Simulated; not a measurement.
# ThTe (CsCl type): how the settings move a single-point run

Question: which choices in the input matter for ThTe (CsCl type)?

Method: reference: DFT PBE, scalar-relativistic, plane waves, PAW.

### 1 The system as given

Symmetry: Pm-3m, No. 221, cubic system. The conventional cell has a = 3.827 Å, b = 3.827 Å, c = 3.827 Å, α = 90.00°, β = 90.00°, γ = 90.00°. Th (site symmetry m-3m) has 8 Te at 3.31 Å as nearest neighbours. Te (site symmetry m-3m) is surrounded by 8 Th at 3.31 Å.

Structure file:

```xyz
2
Lattice="3.8270 0.0000 0.0000 0.0000 3.8270 0.0000 0.0000 0.0000 3.8270" Properties=species:S:1:pos:R:3 pbc="T T T"
Th    0.0000    0.0000    0.0000
Te    1.9135    1.9135    1.9135
```

### 2 Baseline

Contents of input.yaml:

```yaml
crystal:
  lattice:
    - [3.8270006763, 0.0, 0.0]
    - [0.0, 3.8270006763, 0.0]
    - [0.0, 0.0, 3.8270006763]
  atoms:
    - { symbol: Th, position: [0.0, 0.0, 0.0] }
    - { symbol: Te, position: [0.5, 0.5, 0.5] }
basis:
  ecutwfc: 420
  ecutrho_ratio: 4
kpoints:
  mp_grid: { grid: [6, 6, 6] }
hamiltonian:
  xc: pbe
scf:
  occupations: { method: gaussian, width: 0.05 }
output:
  forces: true
  stress: true
  eigenvalues: true
```

Run with:

```sh
$ dft run input.yaml --threads 4 --pin off --max-ram 6144MiB --backend cpu --events-out ev --progress --plain --runs-dir out
```

Excerpt of the output:

```text
[...]
Basis set: ecut = 420 eV, 1045 PW (Γ), exchange–correlation on 54×54×54 points (8 copies of the dense FFT grid, shifted against one another)
[...]
k-points: 20 of 216
[...]
SCF iter   1: F=—  HF=-20215.860922 eV  |F-HF|=—  |Δ(HF+E_count)|=         —  Δρ=6.17e-3  dr2=1.90e-2  ethr=1.77e-3  ⟨swp⟩=5.5  Hψ=1633  notcnv=0
preconditioner: auto → Resta (q_TF=auto, 2.430 Å⁻¹)  ε∞=4.2  [insulator: Δε(μ)=0.535 eV  Ē_g=11.030 eV  σ=0.050 eV  W_gap=1.00  n_scr=18 (ndim 8)  ℏωp=19.8 eV  f_vac=0.000  D(μ)=0.00/eV (n_scr^D=0)  ε∞_Penn≈4.2]
SCF iter   2: F=—  HF=-20215.857426 eV  |F-HF|=—  |Δ(HF+E_count)|=   3.50e-3  Δρ=3.40e-3  dr2=5.74e-3  ethr=6.80e-5  ⟨swp⟩=2.5  Hψ=784  notcnv=0  defer=4
[...]
SCF iter   5: F=—  HF=-20215.856544 eV  |F-HF|=—  |Δ(HF+E_count)|=   2.33e-5  Δρ=3.70e-5  dr2=3.88e-7  ethr=4.67e-8  ⟨swp⟩=2.1  Hψ=506  notcnv=0  defer=4
SCF iter   6: F=-20215.856544 eV  HF=-20215.856544 eV  |F-HF|=2.93e-8  |Δ(HF+E_count)|=   8.15e-8  Δρ=7.40e-6  dr2=1.98e-8  ethr=3.57e-10  ⟨swp⟩=7.5  Hψ=1903  notcnv=0
[...]
SCF converged after 6 iterations
Free energy (F): -20215.856544 eV
[...]
E sigma→0 (E₀):  -20215.856544 eV
Fermi energy:    15.685714 eV
[...]
  P = ⅓ Tr σ = 1.4285 GPa (14.285 kbar)
[...]
```

Wall time 1.2 s (4 threads of AMD EPYC 7R43 (Zen 3), shared host); peak memory 0.4 GiB.

### 3 Changed: basis.precision f64, mp_grid.grid [8, 8, 8], eigensolver.kind davidson

Changes to input.yaml since step 2:

```diff
@@ -11,4 +11,5 @@
   ecutrho_ratio: 4
+  precision: f64
 kpoints:
-  mp_grid: { grid: [6, 6, 6] }
+  mp_grid: { grid: [8, 8, 8] }
 hamiltonian:
@@ -17,2 +18,3 @@
   occupations: { method: gaussian, width: 0.05 }
+  eigensolver: { kind: davidson }
 output:
@@ -20,2 +22,5 @@
   stress: true
-  eigenvalues: true
+  write_density: true
+  write_potential: true
+  elf: true
+  volumetric_format: npy
```

Run with:

```sh
$ dft run input.yaml --threads 4 --pin off --max-ram 6144MiB --backend cpu --events-out ev --progress --plain --runs-dir out
```

Log, shortened:

```text
Warning: RAYON_NUM_THREADS=4 ignored (pool sized by the plan → 4); use --threads N
[...]
Pseudopotentials: kind: paw
Pseudopotential: Th, paw, valence charge 12, recommended cutoff 420 eV (normal), Th.paw
Pseudopotential: Te, paw, valence charge 16, recommended cutoff 420 eV (normal), Te.paw
Functional definition: PBE
[...]
Crystal: 2 atoms, lattice volume = 56.050 Å³
Basis set: ecut = 420 eV, 1045 PW (Γ), exchange–correlation on 54×54×54 points (8 copies of the dense FFT grid, shifted against one another)
Bands: 18, of which v1, the nominal top of the filled ones, is band 14 counted from 1 (13 counted from 0)
Symmetry: 48 space group operations
Space group: Pm-3m (ITA 221), of the structure as read, at distance tolerance 3.8e-5 Å
k-points: 35 of 512
[...]
SCF iter   1: F=—  HF=-20215.781341 eV  |F-HF|=—  |Δ(HF+E_count)|=         —  Δρ=5.19e-3  dr2=1.30e-2  ethr=1.77e-3  ⟨swp⟩=6.4  Hψ=2888  notcnv=0
[...]
SCF iter   7: F=-20215.782573 eV  HF=-20215.782573 eV  |F-HF|=2.55e-9  |Δ(HF+E_count)|=   4.11e-8  Δρ=2.99e-6  dr2=5.85e-9  ethr=6.93e-10  ⟨swp⟩=5.3  Hψ=1534  notcnv=0  defer=1
[...]
SCF converged after 7 iterations
Free energy (F): -20215.782573 eV
[...]
E sigma→0 (E₀):  -20215.781544 eV
Entropy (-TS):   -0.002060 eV (-1.030 meV/atom)
Fermi energy:    15.701554 eV
[...]
--- Forces (eV/Å), atoms counted from 1 ---
  atom   1  Th    -0.00000000     0.00000000     0.00000000
  atom   2  Te    -0.00000000    -0.00000000    -0.00000000
[...]
--- Stress (GPa, compression-positive) ---
        2.074791       0.000000       0.000000
       -0.000000       2.074791       0.000000
        0.000000       0.000000       2.074791
  P = ⅓ Tr σ = 2.0748 GPa (20.748 kbar)
--- Band table (eV; the first three rows and the last of 35) ---
  k-point 0: bands = ["-24.4108", "-21.8416", "-21.8416", "-21.8416", "-21.8376", "-21.8376", "-2.0773", "-2.0773", "-2.0773", "2.5478", "13.5945", "13.5945", "13.6945", "13.6945", "13.6945", "17.0333", "17.0333", "17.0333"]
[...]
```

It took 1.5 s on 4 threads of AMD EPYC 7R43 (Zen 3), shared host; peak memory 0.42 GiB.

Changing the arithmetic precision, k-point mesh and solver moves the energy by +37.0 meV/atom, and the pressure goes from 1.4 to 2.1 GPa. The energy is not variational in the mesh, so the sign tells nothing. Of the settings changed, the mesh is the one that moves energies this far.

### 4 Changing settings: basis.precision f64, mp_grid.shift [0.5, 0.5, 0.5], eigensolver.kind davidson

Changes to input.yaml since step 2:

```diff
@@ -11,4 +11,5 @@
   ecutrho_ratio: 4
+  precision: f64
 kpoints:
-  mp_grid: { grid: [6, 6, 6] }
+  mp_grid: { grid: [6, 6, 6], shift: [0.5, 0.5, 0.5] }
 hamiltonian:
@@ -17,2 +18,3 @@
   occupations: { method: gaussian, width: 0.05 }
+  eigensolver: { kind: davidson }
 output:
@@ -20,2 +22,5 @@
   stress: true
-  eigenvalues: true
+  write_density: true
+  write_potential: true
+  elf: true
+  volumetric_format: npy
```

Run with:

```sh
$ dft run input.yaml --threads 4 --pin off --max-ram 6144MiB --backend cpu --events-out ev --progress --plain --runs-dir out
```

Log, shortened:

```text
Warning: RAYON_NUM_THREADS=4 ignored (pool sized by the plan → 4); use --threads N
[...]
[... 4 set-up lines as earlier in the session ...]
[...]
Crystal: 2 atoms, lattice volume = 56.050 Å³
Basis set: ecut = 420 eV, 1045 PW (Γ), exchange–correlation on 54×54×54 points (8 copies of the dense FFT grid, shifted against one another)
Bands: 18, of which v1, the nominal top of the filled ones, is band 14 counted from 1 (13 counted from 0)
[... 2 set-up lines as earlier in the session ...]
k-points: 10 of 216
[...]
SCF iter   1: F=—  HF=-20215.739975 eV  |F-HF|=—  |Δ(HF+E_count)|=         —  Δρ=4.71e-3  dr2=9.64e-3  ethr=1.77e-3  ⟨swp⟩=6.2  Hψ=820  notcnv=0
[...]
SCF iter   7: F=-20215.742419 eV  HF=-20215.742419 eV  |F-HF|=1.02e-8  |Δ(HF+E_count)|=   1.43e-8  Δρ=3.91e-6  dr2=1.58e-8  ethr=4.93e-10  ⟨swp⟩=5.2  Hψ=507  notcnv=0  defer=2
[...]
SCF converged after 7 iterations
Free energy (F): -20215.742419 eV
[...]
E sigma→0 (E₀):  -20215.739824 eV
Entropy (-TS):   -0.005190 eV (-2.595 meV/atom)
Fermi energy:    15.678489 eV
[...]
--- Forces (eV/Å), atoms counted from 1 ---
  atom   1  Th    -0.00000000    -0.00000000    -0.00000000
  atom   2  Te     0.00000000     0.00000000    -0.00000000
[...]
--- Stress (GPa, compression-positive) ---
        2.296224      -0.000000       0.000000
        0.000000       2.296224       0.000000
        0.000000       0.000000       2.296224
  P = ⅓ Tr σ = 2.2962 GPa (22.962 kbar)
--- Band table (eV; the first three rows and the last of 10) ---
  k-point 0: bands = ["-24.3845", "-21.8335", "-21.8335", "-21.8335", "-21.8285", "-21.8285", "-2.1720", "-2.1082", "-2.1082", "2.8472", "12.7452", "12.9965", "12.9965", "14.4084", "14.4084", "16.9466", "16.9466", "17.1003"]
[...]
```

Wall time 0.83 s (4 threads of AMD EPYC 7R43 (Zen 3), shared host); peak memory 0.39 GiB.

Changing the arithmetic precision, k-point mesh and solver moves the energy by +57.1 meV/atom, and the pressure goes from 1.4 to 2.3 GPa. Sampling errors of the energy have no fixed sign. Of the settings changed, the mesh is the one that moves energies this far.

### 5 Changed: ecutwfc 200 eV, chi_scale 0.1, n_extra_bands 8

Changes to input.yaml since step 2:

```diff
@@ -9,3 +9,3 @@
 basis:
-  ecutwfc: 420
+  ecutwfc: "200 eV"
   ecutrho_ratio: 4
@@ -17,2 +17,4 @@
   occupations: { method: gaussian, width: 0.05 }
+  initial_density: { chi_scale: 0.1 }
+  n_extra_bands: 8
 output:
@@ -20,2 +22,5 @@
   stress: true
-  eigenvalues: true
+  write_density: true
+  write_potential: true
+  elf: true
+  volumetric_format: npy
```

Run with:

```sh
$ dft run input.yaml --threads 4 --pin off --max-ram 6144MiB --backend cpu --events-out ev --progress --plain --runs-dir out
```

Log, shortened:

```text
Warning: basis.ecutwfc = 200 eV is below the records' recommended 420 eV, and the density's cutoff is lower with it unless basis.ecutrho_ratio is high enough to keep the records' density cutoff: compare with a run at a higher cutoff
Warning: basis.ecutrho_ratio = 4 (ecutrho = 800 eV) is below the records' recommended 1680 eV
Warning: RAYON_NUM_THREADS=4 ignored (pool sized by the plan → 4); use --threads N
scf.n_extra_bands = 8 over 14 filled bands (N_el = 28.0): the run solves 22 bands
[...]
[... 4 set-up lines as earlier in the session ...]
[...]
Crystal: 2 atoms, lattice volume = 56.050 Å³
Basis set: ecut = 200 eV, 365 PW (Γ), exchange–correlation on 36×36×36 points (8 copies of the dense FFT grid, shifted against one another)
Bands: 22, of which v1, the nominal top of the filled ones, is band 14 counted from 1 (13 counted from 0)
[... 2 set-up lines as earlier in the session ...]
k-points: 20 of 216
[...]
SCF iter   1: F=—  HF=-20208.225259 eV  |F-HF|=—  |Δ(HF+E_count)|=         —  Δρ=6.09e-2  dr2=2.65e0  ethr=3.10e-3  ⟨swp⟩=4.7  Hψ=1665  notcnv=0
[...]
SCF iter   7: F=-20206.683902 eV  HF=-20206.683902 eV  |F-HF|=1.16e-10  |Δ(HF+E_count)|=   1.40e-8  Δρ=1.09e-6  dr2=5.37e-10  ethr=1.03e-10  ⟨swp⟩=4.1  Hψ=1911  notcnv=0
[...]
SCF converged after 7 iterations
Free energy (F): -20206.683902 eV
[...]
E sigma→0 (E₀):  -20206.683902 eV
Fermi energy:    15.887214 eV
[...]
--- Forces (eV/Å), atoms counted from 1 ---
  atom   1  Th    -0.00000000     0.00000000    -0.00000000
  atom   2  Te     0.00000000     0.00000000    -0.00000000
[...]
--- Stress (GPa, compression-positive) ---
        3.303710       0.000000       0.000000
        0.000000       3.303710       0.000000
        0.000000       0.000000       3.303710
  P = ⅓ Tr σ = 3.3037 GPa (33.037 kbar)
--- Band table (eV; the first three rows and the last of 20) ---
  k-point 0: bands = ["-24.6751", "-23.3262", "-23.3262", "-23.3148", "-23.3148", "-23.3148", "-2.3340", "-2.3340", "-2.3340", "2.4182", "13.6076", "13.6076", "13.7661", "13.7661", "13.7661", "17.1982", "18.5149", "18.5149", "18.5149", "18.9875", "19.0519", "19.0519"]
[...]
```

Wall time 0.59 s (4 threads of AMD EPYC 7R43 (Zen 3), shared host); peak memory 0.31 GiB.

Changing the cutoff, start and band count moves the energy by +4.59 eV/atom, and the pressure goes from 1.4 to 3.3 GPa. The lower cutoff gives the higher energy: the smaller basis describes the state less well. The log warns that the cutoff is under what these potentials recommend, so the shift is basis error. The variant is not converged in its settings.

### 6 All runs together

```csv
run,ending,energy change,pressure (GPa),gap (eV),force (eV/Å),cycles,time
reference,converged,0,1.4,0.00,0.00,6,1.2 s
"1: basis.precision f64, mp_grid.grid [8, 8, 8], eigensolver.kind davidson",converged,+37.0 meV/atom,2.1,0.00,0.00,7,1.5 s
"2: basis.precision f64, mp_grid.shift [0.5, 0.5, 0.5], eigensolver.kind davidson",converged,+57.1 meV/atom,2.3,0.00,0.00,7,0.83 s
"3: ecutwfc 200 eV, chi_scale 0.1, n_extra_bands 8",converged,+4.59 eV/atom,3.3,0.00,0.00,7,0.59 s
```

Times don't compare one to one where runs were asked for different outputs or read a saved state (see the inputs); cycles may leave out searches for a lower state.

Residual by cycle in the longest SCF loop of each run; runs are numbered as in the table. The quantity is the density residual dr2, in eV.

```csv
cycle,reference,run 1,run 2,run 3
1,0.019,0.013,0.00964,2.65
2,0.00574,0.00424,0.00396,0.293
3,1.4e-4,1.7e-4,2.0e-4,0.0135
4,1.3e-5,2.6e-5,2.5e-5,2.3e-4
5,3.9e-7,1.4e-6,1.9e-6,6.5e-6
6,2.0e-8,1.9e-7,1.4e-7,2.9e-8
7,-,5.9e-9,1.6e-8,5.4e-10
```

**Reading.** Of the converged runs whose energies compare with the reference's, «ecutwfc 200 eV, chi_scale 0.1, n_extra_bands 8» moves the energy most (+4.59 eV/atom) and «basis.precision f64, mp_grid.grid [8, 8, 8], eigensolver.kind davidson» least (+37.0 meV/atom). Run 3 ran under the cutoff that the potentials recommend, as the log warns, so basis error is mixed into its values.
